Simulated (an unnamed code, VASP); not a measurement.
# H20C59 (graphene armchair nanoribbon, H-capped) in two plane-wave programs, part 2 of 2

Aim: how closely do two programs agree when they are given the same cell, functional and k mesh? Of the first pair: The structure shown is the start of the unnamed-code relaxation below; VASP solves that cell, so the two are compared at the walk's first step.

VASP 6.6.1 and the unnamed code.

So far: The starting structure; the unnamed code: relaxation, RPBE with D3(BJ).

### Step 3. VASP: single point, RPBE with D3(BJ), start cell, pair 1

Level of this step: RPBE with D3(BJ), spin-polarised from a ferromagnetic start; plane waves and PAW (C, H) (VASP).

The same cell, functional, mesh and smearing now go to VASP, with its own data sets.

Lines of VASP's logs that name or quote its potential files are left out.

Contents of INCAR:

```
SYSTEM = H20C59
PREC = Accurate
ENCUT = 520
EDIFF = 1E-06
NELM = 200
ISMEAR = 0
SIGMA = 0.025
LREAL = Auto
ALGO = Normal
GGA = RP
IVDW = 12
NBANDS = 184
ISPIN = 2
MAGMOM = -0.05 0.01 -0.05 0 -0.01 -0.01 0 -0 -0.01 -0.01 -0 0.01 -0.01 0 -0.03 0 -0.01 0 -0 -0 -0.02 -0 -0 -0 -0 -0 -0.01 0 -0 0 -0 0 -0.01 -0 -0 -0.01 -0 -0 -0 -0 0 -0 0 -0 -0 -0.01 0 -0.03 0 -0.01 0.01 -0 0 -0.01 0 -0 -0 -0.02 -0 0.83 0 0 0 0 -0 0 0 0 0 0 0 0 0 0 0 -0 0 0 0
LORBIT = 11
LWAVE = .FALSE.
LCHARG = .FALSE.
ISIF = 2
LASPH = .TRUE.
GGA_COMPAT = .FALSE.
NCORE = 2
```

Contents of POSCAR:

```
H20C59
1.0
   21.3042200000      0.0000000000      0.0000000000
    0.0000000000     18.0379400000      0.0000000000
    0.0000000000      0.0000000000     10.0000000000
C H
59 20
Direct
    0.0338383663      0.3971517812      0.5000000000
    0.1322695691      0.3302317227      0.5000000000
    0.1661595684      0.3971517812      0.5000000000
    0.0333408123      0.5345676945      0.5000000000
    0.0666581551      0.4654300879      0.5000000000
    0.1333397796      0.4654300879      0.5000000000
    0.1666618163      0.5345676945      0.5000000000
    0.0322706018      0.6697716036      0.5000000000
    0.0661606010      0.6028515451      0.5000000000
    0.1338420275      0.6028515451      0.5000000000
    0.1677320268      0.6697716036      0.5000000000
    0.2338409949      0.3971517812      0.5000000000
    0.2677309941      0.3302317227      0.5000000000
    0.3322721977      0.3302317227      0.5000000000
    0.3661621970      0.3971517812      0.5000000000
    0.2333387470      0.5345676945      0.5000000000
    0.2666607836      0.4654300879      0.5000000000
    0.3333377143      0.4654300879      0.5000000000
    0.3666597510      0.5345676945      0.5000000000
    0.2322685365      0.6697716036      0.5000000000
    0.2661585357      0.6028515451      0.5000000000
    0.3338399622      0.6028515451      0.5000000000
    0.3677299615      0.6697716036      0.5000000000
    0.4338389296      0.3971517812      0.5000000000
    0.4677289288      0.3302317227      0.5000000000
    0.5322701324      0.3302317227      0.5000000000
    0.5661601317      0.3971517812      0.5000000000
    0.4333413756      0.5345676945      0.5000000000
    0.4666587183      0.4654300879      0.5000000000
    0.5333403429      0.4654300879      0.5000000000
    0.5666576857      0.5345676945      0.5000000000
    0.4322711651      0.6697716036      0.5000000000
    0.4661611643      0.6028515451      0.5000000000
    0.5338378969      0.6028515451      0.5000000000
    0.5677278962      0.6697716036      0.5000000000
    0.6338415582      0.3971517812      0.5000000000
    0.6677315574      0.3302317227      0.5000000000
    0.7322680671      0.3302317227      0.5000000000
    0.7661580663      0.3971517812      0.5000000000
    0.6333393102      0.5345676945      0.5000000000
    0.6666613469      0.4654300879      0.5000000000
    0.7333382776      0.4654300879      0.5000000000
    0.7666603142      0.5345676945      0.5000000000
    0.6322690997      0.6697716036      0.5000000000
    0.6661590990      0.6028515451      0.5000000000
    0.7338405255      0.6028515451      0.5000000000
    0.7677305248      0.6697716036      0.5000000000
    0.8338394928      0.3971517812      0.5000000000
    0.8677294921      0.3302317227      0.5000000000
    0.9322706957      0.3302317227      0.5000000000
    0.9661606949      0.3971517812      0.5000000000
    0.8333419388      0.5345676945      0.5000000000
    0.8666592816      0.4654300879      0.5000000000
    0.9333409062      0.4654300879      0.5000000000
    0.9666582489      0.5345676945      0.5000000000
    0.8322717283      0.6697716036      0.5000000000
    0.8661617276      0.6028515451      0.5000000000
    0.9338384602      0.6028515451      0.5000000000
    0.9677284594      0.6697716036      0.5000000000
    0.0434420974      0.2773210245      0.5000000000
    0.1565605312      0.2773210245      0.5000000000
    0.0565615639      0.7226823019      0.5000000000
    0.1434410647      0.7226823019      0.5000000000
    0.2434400321      0.2773210245      0.5000000000
    0.3565584659      0.2773210245      0.5000000000
    0.2565594985      0.7226823019      0.5000000000
    0.3434389994      0.7226823019      0.5000000000
    0.4434379668      0.2773210245      0.5000000000
    0.5565610945      0.2773210245      0.5000000000
    0.4565621271      0.7226823019      0.5000000000
    0.5434416280      0.7226823019      0.5000000000
    0.6434405953      0.2773210245      0.5000000000
    0.7565590292      0.2773210245      0.5000000000
    0.6565600618      0.7226823019      0.5000000000
    0.7434395627      0.7226823019      0.5000000000
    0.8434385300      0.2773210245      0.5000000000
    0.9565616577      0.2773210245      0.5000000000
    0.8565579965      0.7226823019      0.5000000000
    0.9434421913      0.7226823019      0.5000000000
```

Contents of KPOINTS:

```
Automatic mesh
0
Gamma
1 1 1
0 0 0
```

PAW data sets: C and H (PBE family, release 64).

Started as:

```console
$ mpirun -np 8 vasp_gam
```

Numbers of over 12 decimals in the logs are rounded to 6 here.

What it wrote:

```text
[banner, memory and clock lines left out]
running    8 mpi-ranks, on    1 nodes
[...]
|                                                                             |
|               ----> ADVICE to this user running VASP <----                  |
|                                                                             |
|     You enforced a specific xc type in the INCAR file but a different       |
|     [... a line on the potential file left out ...]
|     I HOPE YOU KNOW WHAT YOU ARE DOING!                                     |
|                                                                             |

 LDA part: xc-table for (Slater+PW92), standard interpolation
 POSCAR, INCAR and KPOINTS ok, starting setup
[...]
entering main loop
       N       E                     dE             d eps       ncg     rms          rms(c)
DAV:   1     0.278694759400E+04    0.27869E+04   -0.96265E+04   808   0.107E+03
DAV:   2     0.317930359085E+02   -0.27552E+04   -0.25773E+04  1184   0.236E+02
DAV:   3    -0.598851417713E+03   -0.63064E+03   -0.62573E+03   944   0.126E+02
DAV:   4    -0.628724476571E+03   -0.29873E+02   -0.29700E+02   936   0.356E+01
[...]
DAV:  32    -0.580964707922E+03   -0.36292E-05   -0.11132E-07   552   0.570E-04    0.110E-04
DAV:  33    -0.580964709620E+03   -0.16977E-05   -0.46840E-08   552   0.426E-04    0.709E-05
DAV:  34    -0.580964710573E+03   -0.95312E-06   -0.24419E-08   536   0.302E-04
   1 F= -.60136652E+03 E0= -.60136652E+03  d E =-.495430E-11  mag=    -0.0000
```

OUTCAR, selected parts (step 3):

```text
  FREE ENERGIE OF THE ION-ELECTRON SYSTEM (eV)
  ---------------------------------------------------
  free  energy   TOTEN  =      -601.3665174492 eV

  energy  without entropy=     -601.3665174492  energy(sigma->0) =     -601.36651745

 magnetization (x)
# of ion       s       p       d       tot
------------------------------------------
    1        0.034   0.067   0.000   0.101
    2       -0.021  -0.213   0.000  -0.234
    3        0.005   0.040   0.000   0.045
    4        0.002   0.001   0.000   0.003
    5        0.005   0.033   0.000   0.038
    6       -0.006  -0.104   0.000  -0.109
    7        0.002   0.020   0.000   0.022
    8       -0.002  -0.027   0.000  -0.029
    9        0.002   0.019   0.000   0.021
   10       -0.003  -0.052   0.000  -0.055
   11        0.002   0.017   0.000   0.018
   12       -0.002  -0.017   0.000  -0.019
   13        0.000   0.007   0.000   0.007
[...]
--------------------------------------------------
tot          0.348  -0.362   0.000  -0.014

[... 1 further part left out ...]
```

### Step 4. Side by side

Known differences besides the potentials themselves: VASP starts from the moments at which the unnamed code ended; the cutoff is 420 eV in the unnamed code and 520 eV in VASP (PREC = Accurate, projectors in real space); the unnamed code makes its cores anew for this functional, VASP keeps those of its PBE data sets. Total energies have different zeros and are not compared.

Forces on 8 of the 79 atoms, those with the largest forces and the largest differences (eV/Å; atoms numbered as in POSCAR):

```csv
atom,"unnamed code x, y, z","VASP x, y, z"
C1,"1.190, 2.007, 0.000","1.189, 1.971, 0.000"
C2,"-0.507, 2.756, 0.000","-0.537, 2.707, 0.000"
C3,"-2.047, -2.079, 0.000","-2.028, -2.064, 0.000"
C5,"-0.299, -1.417, 0.000","-0.298, -1.409, 0.000"
C6,"0.225, 1.474, 0.000","0.230, 1.469, 0.000"
C50,"-0.663, -0.493, 0.000","-0.635, -0.516, 0.000"
C51,"1.998, -1.348, 0.000","2.001, -1.354, 0.000"
H61,"-1.058, -0.464, 0.000","-1.050, -0.480, 0.000"
```

The forces differ by 12 meV/Å r.m.s., which is 3.0 % of the r.m.s. force of 0.398 eV/Å (both taken over all components). Moments aren't recorded for both runs of this pair, so they may hold unlike magnetic states. Where the cell holds vacuum, a pressure given here is an average over it and none of the material.

### Step 5. The unnamed code: relaxation, RPBE with D3(BJ)

This run makes the geometry at which the two programs are then compared.

The structure compared here is the end of the unnamed-code relaxation.

This is the run of step 2 again, met here at its other cell.

### Step 6. VASP: single point, RPBE with D3(BJ), relaxed atoms in a fixed cell, pair 2

The same cell, functional, mesh and smearing now go to VASP, with its own data sets.

INCAR is that of step 3.

Contents of POSCAR:

```
H20C59
1.0
   21.3042200000      0.0000000000      0.0000000000
    0.0000000000     18.0379400000      0.0000000000
    0.0000000000      0.0000000000     10.0000000000
C H
59 20
Direct
    0.0455200000      0.4067200000      0.5000000000
    0.1010900000      0.3598800000      0.5000000000
    0.1566600000      0.4067400000      0.5000000000
    0.0346600000      0.5471500000      0.5000000000
    0.0686400000      0.4815300000      0.5000000000
    0.1335300000      0.4815300000      0.5000000000
    0.1675200000      0.5471500000      0.5000000000
    0.0303700000      0.6816600000      0.5000000000
    0.0673500000      0.6163900000      0.5000000000
    0.1348300000      0.6163900000      0.5000000000
    0.1718100000      0.6816600000      0.5000000000
    0.2249200000      0.4010900000      0.5000000000
    0.2588300000      0.3334900000      0.5000000000
    0.3239900000      0.3308500000      0.5000000000
    0.3617100000      0.3956300000      0.5000000000
    0.2338400000      0.5414400000      0.5000000000
    0.2623900000      0.4687200000      0.5000000000
    0.3296800000      0.4653300000      0.5000000000
    0.3658000000      0.5330600000      0.5000000000
    0.2362100000      0.6771500000      0.5000000000
    0.2685300000      0.6077600000      0.5000000000
    0.3355900000      0.6034400000      0.5000000000
    0.3715400000      0.6690400000      0.5000000000
    0.4303900000      0.3934800000      0.5000000000
    0.4652300000      0.3265100000      0.5000000000
    0.5303400000      0.3253600000      0.5000000000
    0.5666900000      0.3911300000      0.5000000000
    0.4329200000      0.5305600000      0.5000000000
    0.4655700000      0.4607700000      0.5000000000
    0.5331100000      0.4595100000      0.5000000000
    0.5675400000      0.5279800000      0.5000000000
    0.4356200000      0.6663600000      0.5000000000
    0.4675000000      0.5977900000      0.5000000000
    0.5349200000      0.5964500000      0.5000000000
    0.5690500000      0.6634400000      0.5000000000
    0.6354900000      0.3911200000      0.5000000000
    0.6718400000      0.3253500000      0.5000000000
    0.7369500000      0.3264900000      0.5000000000
    0.7717900000      0.3934600000      0.5000000000
    0.6346600000      0.5279700000      0.5000000000
    0.6690700000      0.4594900000      0.5000000000
    0.7366100000      0.4607500000      0.5000000000
    0.7692500000      0.5305200000      0.5000000000
    0.6332300000      0.6634200000      0.5000000000
    0.6672900000      0.5964000000      0.5000000000
    0.7346700000      0.5977400000      0.5000000000
    0.7664900000      0.6663200000      0.5000000000
    0.8404700000      0.3956100000      0.5000000000
    0.8781800000      0.3308400000      0.5000000000
    0.9433400000      0.3334900000      0.5000000000
    0.9772500000      0.4010800000      0.5000000000
    0.8363800000      0.5330400000      0.5000000000
    0.8725000000      0.4653100000      0.5000000000
    0.9397900000      0.4687100000      0.5000000000
    0.9683400000      0.5414400000      0.5000000000
    0.8305800000      0.6690400000      0.5000000000
    0.8665700000      0.6034500000      0.5000000000
    0.9336400000      0.6077700000      0.5000000000
    0.9659800000      0.6771500000      0.5000000000
    0.0473700000      0.1602400000      0.5000000000
    0.1010700000      0.2996400000      0.5000000000
    0.0526000000      0.7359600000      0.5000000000
    0.1495900000      0.7359700000      0.5000000000
    0.2325100000      0.2816700000      0.5000000000
    0.3463600000      0.2766300000      0.5000000000
    0.2627300000      0.7285000000      0.5000000000
    0.3485700000      0.7226900000      0.5000000000
    0.4406000000      0.2736900000      0.5000000000
    0.5536600000      0.2717100000      0.5000000000
    0.4613500000      0.7181800000      0.5000000000
    0.5450600000      0.7164200000      0.5000000000
    0.6485200000      0.2716900000      0.5000000000
    0.7615800000      0.2736700000      0.5000000000
    0.6572800000      0.7163600000      0.5000000000
    0.7407100000      0.7181200000      0.5000000000
    0.8558100000      0.2766200000      0.5000000000
    0.9696600000      0.2816700000      0.5000000000
    0.8535200000      0.7227100000      0.5000000000
    0.9394700000      0.7285100000      0.5000000000
```

KPOINTS is that of step 3.

Started as:

```console
$ mpirun -np 8 vasp_gam
```

What it wrote:

```text
[banner, memory and clock lines left out]
running    8 mpi-ranks, on    1 nodes
[...]
[... a notice as in an earlier step ...]

 LDA part: xc-table for (Slater+PW92), standard interpolation
 POSCAR, INCAR and KPOINTS ok, starting setup
[...]
entering main loop
       N       E                     dE             d eps       ncg     rms          rms(c)
DAV:   1     0.276811931391E+04    0.27681E+04   -0.96263E+04   808   0.107E+03
DAV:   2     0.202968255564E+02   -0.27478E+04   -0.25607E+04  1184   0.235E+02
DAV:   3    -0.602377387754E+03   -0.62267E+03   -0.61957E+03   936   0.125E+02
DAV:   4    -0.631829154885E+03   -0.29452E+02   -0.29323E+02   928   0.358E+01
[...]
DAV:  37    -0.584399599329E+03   -0.30317E-05   -0.35420E-07   560   0.102E-03    0.163E-03
DAV:  38    -0.584399600583E+03   -0.12533E-05   -0.11829E-07   568   0.616E-04    0.258E-03
DAV:  39    -0.584399601040E+03   -0.45759E-06   -0.31221E-08   544   0.390E-04
   1 F= -.60446415E+03 E0= -.60445120E+03  d E =-.259166E-01  mag=     0.0000
```

From OUTCAR (step 6):

```text
  FREE ENERGIE OF THE ION-ELECTRON SYSTEM (eV)
  ---------------------------------------------------
  free  energy   TOTEN  =      -604.4641538509 eV

  energy  without entropy=     -604.4382372829  energy(sigma->0) =     -604.45119557

 magnetization (x)
# of ion       s       p       d       tot
------------------------------------------
    1       -0.000   0.000   0.000   0.000
    2        0.000   0.000   0.000   0.000
    3       -0.000   0.000   0.000   0.000
    4       -0.000  -0.000   0.000  -0.000
    5       -0.000   0.000   0.000   0.000
    6        0.000   0.000   0.000   0.000
    7       -0.000  -0.000   0.000  -0.000
    8       -0.000   0.000   0.000   0.000
    9       -0.000   0.000   0.000   0.000
   10       -0.000   0.000   0.000   0.000
   11       -0.000   0.000   0.000   0.000
   12        0.000   0.000   0.000   0.000
   13       -0.000   0.000   0.000   0.000
[...]
--------------------------------------------------
tot         -0.000   0.000   0.000   0.000

[... 1 part as in an earlier step ...]
```

Dispersion corrections of this kind ignore metallic screening and tend to overbind metals.

### Step 7. Side by side

What differs besides the data sets and the points named for the pairs above, as far as they apply: site moments are counted in spheres of each program's own size. Total energies have different zeros and are not compared.

Both answers:

```csv
quantity,unnamed code,VASP,difference
moment on C1 (μB),-0.05,0.00,-0.05
moment on C3 (μB),-0.05,0.00,-0.05
```

Forces on 7 of the 79 atoms, those with the largest forces and the largest differences (eV/Å; atoms numbered as in POSCAR):

```csv
atom,"unnamed code x, y, z","VASP x, y, z"
C2,"0.002, 0.007, 0.000","0.070, -0.122, 0.000"
C5,"-0.006, -0.001, 0.000","0.044, 0.170, 0.000"
C6,"0.004, 0.002, 0.000","-0.039, 0.221, 0.000"
C8,"0.002, -0.003, 0.000","-0.089, 0.115, 0.000"
C9,"-0.001, -0.004, 0.000","0.154, -0.040, 0.000"
C10,"0.001, -0.003, 0.000","-0.158, -0.023, 0.000"
C50,"0.001, 0.001, 0.000","-0.004, -0.149, 0.000"
```

The forces differ by 52 meV/Å r.m.s., where the r.m.s. force is 0.003 eV/Å in the unnamed code and 0.052 eV/Å in VASP: the atoms lie near their places of rest in the unnamed code, so a percentage would say little (all taken over all components). Where the cell holds vacuum, a pressure given here is an average over it and none of the material. The two runs ended with unlike total or site moments, perhaps in different magnetic states; the other differences may follow from that, so they don't measure the programs' precision.

### Step 8. Summary of results

| Property | Result |
| --- | --- |
| r.m.s. force difference (single point, RPBE with D3(BJ), start cell, pair 1) | 3.0 % of the r.m.s. force |
| difference in moment on C1 (single point, RPBE with D3(BJ), relaxed atoms in a fixed cell, pair 2) | -0.053 μB |
| r.m.s. force difference (single point, RPBE with D3(BJ), relaxed atoms in a fixed cell, pair 2) | 52 meV/Å |

**Reading.** The r.m.s. force difference is 52 meV/Å (single point, RPBE with D3(BJ), relaxed atoms in a fixed cell, pair 2), beyond the 12 meV/Å picked in this series as the mark of a large difference. The single point, RPBE with D3(BJ), relaxed atoms in a fixed cell, pair 2 pair compares unlike magnetic states, so its differences don't measure the programs. The runs of the single point, RPBE with D3(BJ), relaxed atoms in a fixed cell, pair 2 pair ended with unlike moments, so it says little about numerical agreement. By the marks of this series, far apart in the single point, RPBE with D3(BJ), relaxed atoms in a fixed cell, pair 2 pair: the r.m.s. force difference, 52 meV/Å. What causes the difference of the single point, RPBE with D3(BJ), relaxed atoms in a fixed cell, pair 2 pair stays open here. How closely two codes agree says nothing of how well the functional describes the real material.

[Lines on the potential files, build, host, timing and source positions are cut from VASP's logs without a mark.]

[Logs are printed without paths, hosts, clocks, repeated set-up lines and the standing remarks that a program may print on its own settings, such as how far it seeks lower states.]

[Hosts, paths, dates, database ids (printed as entryN), source tags and the programs' standing remarks are cut or masked in the printed files.]

[VASP runs that did not converge can be left out without a line of their own.]
